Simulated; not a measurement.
Trial structures of NbSn2S3: starts and ends

Method: DFT PBE, scalar-relativistic, plane waves, PAW. Settings: cutoff 420 eV, Γ-centred meshes spaced at most about 0.3 Å⁻¹, and about 0.25 Å⁻¹ or finer for metals (2π included), Gaussian smearing. Collinear spin in cells that started with moments and kept them past the coarse steps, no spin elsewhere.

Each guess was relaxed in cell and atoms at zero pressure, within the symmetry of its start. Temperature and zero-point effects are left out. Coordination counts S atoms around Nb and Sn (those within 1.25 times the shortest such distance or 1.15 times the sum of covalent radii, 1.27 where that leaves under three; the shortest distance is added where it exceeds 1.18 times the sum of covalent radii).

```json
{"guess": "1", "made from": "random cell", "start group": "P6/mmm", "V start (Å³/atom)": "15.4", "end group": "P6/mmm", "V end (Å³/atom)": "35.5", "coordination at the end": "Nb 2, Sn 6 from 3.8 Å", "gap on mesh (eV)": "0", "largest moment (μB)": "-", "E over the lowest end (meV/atom)": "0"}
{"guess": "2", "made from": "random cell", "start group": "P6/mmm", "V start (Å³/atom)": "28.1", "end group": "P6/mmm", "V end (Å³/atom)": "32.7", "coordination at the end": "Nb 12 from 4.8 Å, Sn 3", "gap on mesh (eV)": "0", "largest moment (μB)": "1.3", "E over the lowest end (meV/atom)": "629"}
{"guess": "3", "made from": "RbAu3Se2 type", "start group": "P-3m1", "V start (Å³/atom)": "25.2", "end group": "P-3m1", "V end (Å³/atom)": "24.8", "coordination at the end": "Nb 12 from 4.4 Å, Sn 3 from 3.0 Å", "gap on mesh (eV)": "0", "largest moment (μB)": "1.6", "E over the lowest end (meV/atom)": "437"}
{"guess": "4", "made from": "LaGa2Pt3 type", "start group": "P6/mmm", "V start (Å³/atom)": "22.5", "end group": "?", "V end (Å³/atom)": "?", "coordination at the end": "?", "gap on mesh (eV)": "?", "largest moment (μB)": "?", "E over the lowest end (meV/atom)": "?"}
```

Guess 4 as it starts:

```cif
data_structure
_symmetry_space_group_name_H-M 'P 1'
_symmetry_Int_Tables_number 1
_cell_length_a 6.0299
_cell_length_b 6.0299
_cell_length_c 4.2920
_cell_angle_alpha 90.000
_cell_angle_beta 90.000
_cell_angle_gamma 120.000
_cell_volume 135.15
loop_
_atom_site_label
_atom_site_type_symbol
_atom_site_fract_x
_atom_site_fract_y
_atom_site_fract_z
_atom_site_occupancy
Nb1 Nb 0.00000 0.00000 0.00000 1
Sn1 Sn 0.33333 0.66667 0.00000 1
Sn2 Sn 0.66667 0.33333 0.00000 1
S1 S 0.50000 0.00000 0.50000 1
S2 S 0.00000 0.50000 0.50000 1
S3 S 0.50000 0.50000 0.50000 1
```

Problem. Fill in the missing row: what does this guess relax into, and where does it rank?

Solution. It ends in space group P6/mmm (No. 191), with a = 7.094 Å, c = 3.527 Å, 25.6 Å³/atom and no gap, with moments up to 2.9 μB. It lies 0.39 eV/atom over the lowest end, above guess 1 and below guess 3. Counting S atoms around Nb and Sn, this end has Nb 12 from 4.0 Å, Sn 6 and the lowest (guess 1) has Nb 2, Sn 6 from 3.8 Å. The lowest (guess 1) holds S–S units of three or more atoms (shortest 2.19 Å); in this end the shortest S–S distance is 3.53 Å.

```xyz
6
Lattice="7.0940 0.0000 0.0000 -3.5470 6.1436 0.0000 0.0000 0.0000 3.5265" Properties=species:S:1:pos:R:3 pbc="T T T"
Nb    0.0000    0.0000    0.0000
Sn    0.0000    4.0957    0.0000
Sn    3.5470    2.0479    0.0000
S     3.5470    0.0000    1.7633
S    -1.7735    3.0718    1.7633
S     1.7735    3.0718    1.7633
```

Formation energies are uncorrected and refer to the elements' standard structures at the same level. The references include grey tin.

Problem. Is the lowest end bound against the elements?

Solution. No: its formation energy is +0.23 eV/atom. A positive value: parting into the elements would lower its energy.

In P6/mmm at 35.5 Å³/atom an odd number of electrons in the primitive cell allows no gap without spin; a larger cell or a magnetic state could open one. The reference form of S is held partly by dispersion forces, which this level lacks. Another magnetic order may lie lower. Cells relaxed within their symmetry can be saddle points. A lower structure may well exist outside this small set. Some candidate types were left out of the draw beforehand, so a known form may be missing.

Run times: 4 of the runs behind this (PBE cell relaxation; inputs of 6 atoms) took 2.7 to 23 min of wall time each, on one thread of AMD EPYC (Zen 3). Launch command: `dft run input.yaml --threads 1 --pin off --max-ram 2560MiB --backend cpu --events-out ev --progress --plain --runs-dir out`. The hosts were shared, and the program was a development build.
